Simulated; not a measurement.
Computed with an electronic-structure code, DFT PBE, scalar-relativistic, plane waves, PAW. Cutoff 420 eV, Γ-centred meshes of about 0.25 Å⁻¹ or finer for metals and 0.3 Å⁻¹ for insulators (2π included), Gaussian smearing. No spin polarisation.

Relaxed structures of Zn4O, with energies over the first row. Coordination counts Zn atoms around O (those within 1.25 times the shortest such distance or 1.15 times the sum of covalent radii, 1.27 where that leaves under three).

```csv
#,form,sites,V (Å³/atom),coordination,ΔE (meV/atom)
1,R-3m,"Zn 6c, 6c; O 3a",13.6,O 6,0
2,P-3m1,"Zn 2d, 2d; O 1a",13.5,O 6,14
3,I-42m,Zn 8i; O 2a,14.3,O 4,30
4,P-43m,Zn 4e; O 1a,14.5,O 4,67
```

A further structure, relaxed alike:

```cif
data_structure
_symmetry_space_group_name_H-M 'P 1'
_symmetry_Int_Tables_number 1
_cell_length_a 3.0397
_cell_length_b 3.0397
_cell_length_c 9.0371
_cell_angle_alpha 90.000
_cell_angle_beta 90.000
_cell_angle_gamma 120.000
_cell_volume 72.31
loop_
_atom_site_label
_atom_site_type_symbol
_atom_site_fract_x
_atom_site_fract_y
_atom_site_fract_z
_atom_site_occupancy
Zn1 Zn 0.00000 0.00000 0.01879 1
Zn2 Zn 0.33333 0.66667 0.69995 1
Zn3 Zn 0.66667 0.33333 0.46340 1
Zn4 Zn 0.33333 0.66667 0.23631 1
O1 O 0.00000 0.00000 0.80607 1
```

Question: Where does it fall in the ranking, and at what energy?

Answer: It is the lowest, 14 meV/atom below row 1, with space group P3m1 (No. 156) and 14.5 Å³/atom. Counting Zn atoms around O, this cell has O 4 and row 1 has O 6. Zn on its first site is surrounded by 1 O at 1.92 Å, 3 Zn at 2.64 Å and 6 Zn at 3.04 Å; Zn on its second site is surrounded by 3 O at 2.00 Å, 3 Zn at 2.77 Å and 6 Zn at 3.04 Å; Zn on its third site is surrounded by 6 Zn at 2.70–2.77 Å and 6 Zn at 3.04 Å; O has 4 Zn at 1.92–2.00 Å; 1 more site not described.

For metals, differences of a few meV/atom aren't resolved. Trial moments fell under 0.15 μB along the way in P3m1, R-3m, P-3m1, I-42m and P-43m; another start might hold them. With atoms moved at random, row 2 and the further cell came back. Row 1, row 3 and row 4 had no clear such test and can be saddle points. Some structure types and database cells were kept out of the candidates from the start, so a known form may be missing.

Wall-clock times, where recorded: PBE single point (10 runs, 5 atoms), 3.3 to 16 s each on one thread; PBE cell relaxation (5 runs, 5 atoms), 17 to 90 s each on one thread; PBE phonon run, 6.6 min on 3 threads. They ran on Intel Xeon 6975P-C (Granite Rapids). Launch command of the longest: `dft run input.yaml --threads 3 --pin off --max-ram 7680MiB --backend cpu --events-out ev --progress --plain --runs-dir out`. This isn't a like-for-like benchmark. The hosts were shared, and the program was a development build.
